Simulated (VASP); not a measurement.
Here is a VASP 6.6.1 calculation.

File INCAR:

```
PREC = Accurate ; ENCUT = 520
EDIFF = 1E-6 ; ISMEAR = 0
SIGMA = 0.1 ; LREAL = False
LASPH = True ; NELM = 100
ALGO = Normal ; ISIF = 2
LWAVE = False ; LCHARG = False
GGA = PE ; NBANDS = 22
```

File KPOINTS:

```
regular mesh
0
Gamma
  6 6 6
```

POSCAR

```
SiS4
1.0
   -2.3632499393      2.3632499393      5.7016845458
    2.3632499393     -2.3632499393      5.7016845458
    2.3632499393      2.3632499393     -5.7016845458
Si S
1 4
Direct
    0.0000000000      0.0000000000      0.0000000000
    0.7500000000      0.2500000000      0.5000000000
    0.2500000000      0.7500000000      0.5000000000
    0.3829900000      0.3829900000      0.0000000000
    0.6170100000      0.6170100000      0.0000000000
```

Potentials or basis: VASP PAW PBE potentials, release 64 (Si, S).

Launch:

```console
$ cat potpaw_PBE.64/Si/POTCAR potpaw_PBE.64/S/POTCAR > POTCAR
$ mpirun -np 1 vasp_std > vasp.out
```

Estimate the band gap on the k mesh.

none (metal or under the smearing width).

Predict the largest force.

0.359 eV/Å.

Predict the pressure.

-9.3 GPa.

Forces in eV/Å, atoms in the order of the input:
```
Si   0.000  0.000  0.000
S    0.000  0.000  0.000
S    0.000  0.000  0.000
S    0.000  0.000  0.359
S    0.000  0.000 -0.359
```

Run time: the PBE single point behind this (5 atoms in its input) needed 3.6 min of wall time on one MPI rank of Intel Xeon Platinum 8175M (Skylake/Cascade Lake). The host was shared with other jobs.
